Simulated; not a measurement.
# Polymorphs of Ba₂TaC₂

Theory: DFT PBE, scalar-relativistic, plane waves, PAW. Settings: cutoff 420 eV, Γ-centred meshes spaced at most about 0.3 Å⁻¹, and about 0.25 Å⁻¹ or finer for metals (2π included), Gaussian smearing. No spin polarisation.

Formation energies are uncorrected and refer to the elements' standard structures at the same level.

These are static total energies at zero pressure. Only the structures computed here compete, so a lower one can exist. These runs have no spin–orbit coupling, which can matter for Ta. The reference form of C is held partly by dispersion forces, which this level lacks.

Invented guesses were relaxed alike, and ends that match in structure were merged. ΔE counts from the first row. Coordination counts C atoms around Ba and Ta (those within 1.25 times the shortest such distance or 1.15 times the sum of covalent radii, 1.27 where that leaves under three; a plus sign parts nearer from farther groups; the shortest distance is added where it exceeds 1.18 times the sum of covalent radii). The ends were matched against large subsets of the Crystallography Open Database and the Materials Project, so a missing match doesn't prove that a structure is unreported.

| # | reached from | type and space group | atoms | Å³/atom | coordination | ΔE (meV/atom) | gap on mesh (eV) | in databases |
| --- | --- | --- | --- | --- | --- | --- | --- | --- |
| 1 | random cell | P-6m2 (No. 187) | 5 | 23.3 | Ba 3, Ta 6 | 0 | 0.00 | no match |
| 2 | Na2ZrN2 type (P-3m1) | P-3m1 (No. 164) | 5 | 22.3 | Ba 3, Ta 6 | 118 | 0.00 | no match |
| 3 | GdFe2Ge2 type (C2/m), changed on relaxing | Immm (No. 71) | 5 | 22.1 | Ba 2+2, Ta 4 | 283 | 0.00 | no match |
| 4 | La2Ni2I type (P-6m2) | P-6m2 (No. 187) | 5 | 18.8 | Ba 6, Ta 8+18 from 5.6 Å | 1253 | 0.00 | no match |
| 5 | CeFe2Si2 type (I4/mmm) | I4/mmm (No. 139) | 5 | 24.2 | Ba 4, Ta 8 from 3.5 Å | 2227 | 0.00 | no match |

The lowest: Space group P-6m2 (No. 187), hexagonal, a = 3.623 Å, c = 10.242 Å. Around Ba lie 3 C at 2.88 Å and 3 Ta at 3.49 Å; Ta is surrounded by 6 C at 2.24 Å and 6 Ba at 3.49 Å; C is surrounded by 1 C at 1.62 Å, 3 Ta at 2.24 Å and 3 Ba at 2.88 Å. Its energy over the elements is +0.14 eV/atom. A positive value: parting into the elements would lower its energy. An observed structure of this formula, if there is one, may be missing.

```cif
data_structure
_symmetry_space_group_name_H-M 'P-6m2'
_symmetry_Int_Tables_number 187
_cell_length_a 3.6232
_cell_length_b 3.6232
_cell_length_c 10.2421
_cell_angle_alpha 90.000
_cell_angle_beta 90.000
_cell_angle_gamma 120.000
_cell_volume 116.44
loop_
_atom_site_label
_atom_site_type_symbol
_atom_site_symmetry_multiplicity
_atom_site_Wyckoff_symbol
_atom_site_fract_x
_atom_site_fract_y
_atom_site_fract_z
_atom_site_occupancy
Ba1 Ba 2 i 0.66667 0.33333 0.27313 1
Ta1 Ta 1 a 0.00000 0.00000 0.00000 1
C1 C 2 h 0.33333 0.66667 0.07933 1
```

The second: Space group P-3m1 (No. 164), trigonal, a = 3.450 Å, c = 10.838 Å. Ba is surrounded by 3 C at 2.68 Å, 6 Ba at 3.45 Å and 3 Ta at 3.56 Å; around Ta lie 6 C at 2.30 Å, 6 Ta at 3.45 Å and 6 Ba at 3.56 Å; around C lie 3 Ta at 2.30 Å and 3 Ba at 2.68 Å. Counting C atoms around Ba and Ta, the first and the second both have Ba 3, Ta 6. The first holds C–C pairs (shortest 1.62 Å); in the second the shortest C–C distance is 3.05 Å. Cells relaxed within their symmetry can be saddle points.

```cif
data_structure
_symmetry_space_group_name_H-M 'P-3m1'
_symmetry_Int_Tables_number 164
_cell_length_a 3.4501
_cell_length_b 3.4501
_cell_length_c 10.8377
_cell_angle_alpha 90.000
_cell_angle_beta 90.000
_cell_angle_gamma 120.000
_cell_volume 111.72
loop_
_atom_site_label
_atom_site_type_symbol
_atom_site_symmetry_multiplicity
_atom_site_Wyckoff_symbol
_atom_site_fract_x
_atom_site_fract_y
_atom_site_fract_z
_atom_site_occupancy
Ba1 Ba 2 d 0.66667 0.33333 0.27279 1
Ta1 Ta 1 a 0.00000 0.00000 0.00000 1
C1 C 2 d 0.66667 0.33333 0.89333 1
```

Some types were kept out of the candidates beforehand, so the set may lack a known form.
